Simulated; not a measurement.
## LaCoO3 (perovskite structure)

Method: PBE, scalar-relativistic; collinear spin; PAW, 420 eV, Γ-centred 8×8×8 mesh, 0.05 eV Gaussian smearing. The datasets are the program's generated set soft_2.

```
CELL_PARAMETERS angstrom
3.83735 0.00000 0.00000
0.00000 3.83735 0.00000
0.00000 0.00000 3.83735
ATOMIC_POSITIONS crystal
La 0.00000 0.00000 0.00000
Co 0.50000 0.50000 0.50000
O 0.00000 0.50000 0.50000
O 0.50000 0.50000 0.00000
O 0.50000 0.00000 0.50000
```

The start was a prototype's sites filled with these elements; the Crystallography Open Database holds the compound in this structure. The ideal cubic cell shuts out tilts of the octahedra, which such structures often take.

Magnetic state: ferromagnetic, site spin moments Co 1.41 μB.

Path: Γ–X–M–Γ–R–X | R–M, with Γ = (0.000, 0.000, 0.000), X = (0.000, 0.500, 0.000), M = (0.500, 0.500, 0.000), R = (0.500, 0.500, 0.500) in reciprocal vectors of the calculation's cell.

**Question.** Is it a metal or an insulator, and if it has a gap, where are the band edges on this path?

**Answer.** A metal: bands cross the Fermi level.

Levels between -4 and 4 eV from the Fermi level at the path's named points:
```tsv
point	spin	below E_F (eV)	above E_F (eV)
Γ	up	-3.01 -3.01 -3.01 -2.67 -2.67 -2.67 -1.77 -1.77 -1.75 -1.75 -1.75	2.06 2.06 2.98 3.18 3.18 3.18 3.37 3.37 3.37
Γ	down	-2.91 -2.91 -2.91 -1.68 -1.68 -1.68 -1.45 -1.45 -1.45	0.16 0.16 2.10 2.10 2.98 3.18 3.18 3.18 3.38 3.38 3.38
X	up	-3.97 -2.63 -2.51 -2.51 -1.76 -0.93 -0.93	0.39 2.72 2.96 2.98 3.07 3.07 3.26 3.26
X	down	-3.89 -3.89 -3.87 -2.45 -2.45 -1.39	0.05 0.05 0.18 1.86 2.75 2.98 2.99 3.08 3.08 3.27 3.27
M	up	-2.89 -2.89 -1.73 -1.13 -1.10 -1.10 -0.85	2.48 2.73 2.73 2.98 3.02 3.09 3.11 3.11
M	down	-2.79 -2.79 -1.61 -0.02 -0.02	0.05 0.88 2.73 2.73 2.98 3.02 3.09 3.11 3.11 3.75
R	up	-1.70 -1.70 -1.70 -0.65 -0.65 -0.65	2.49 2.49 2.87 2.87 2.87 3.09 3.31 3.31 3.31
R	down	-1.59 -1.59 -1.59	0.42 0.42 0.42 2.88 2.88 2.88 3.09 3.32 3.32 3.32 3.75 3.75
```

Cost: 14 s on 4 threads of Arm Neoverse V2, on a shared host, peak memory 0.54 GiB.

Spin–orbit coupling, which matters for such heavy elements, is left out. Site moments are of spin, integrated over atomic spheres. Compounds of this kind are often insulators, Mott or charge-transfer ones with an open 3d shell, so the metal found may come from the functional, which lacks a U or exact exchange, or from the structure.
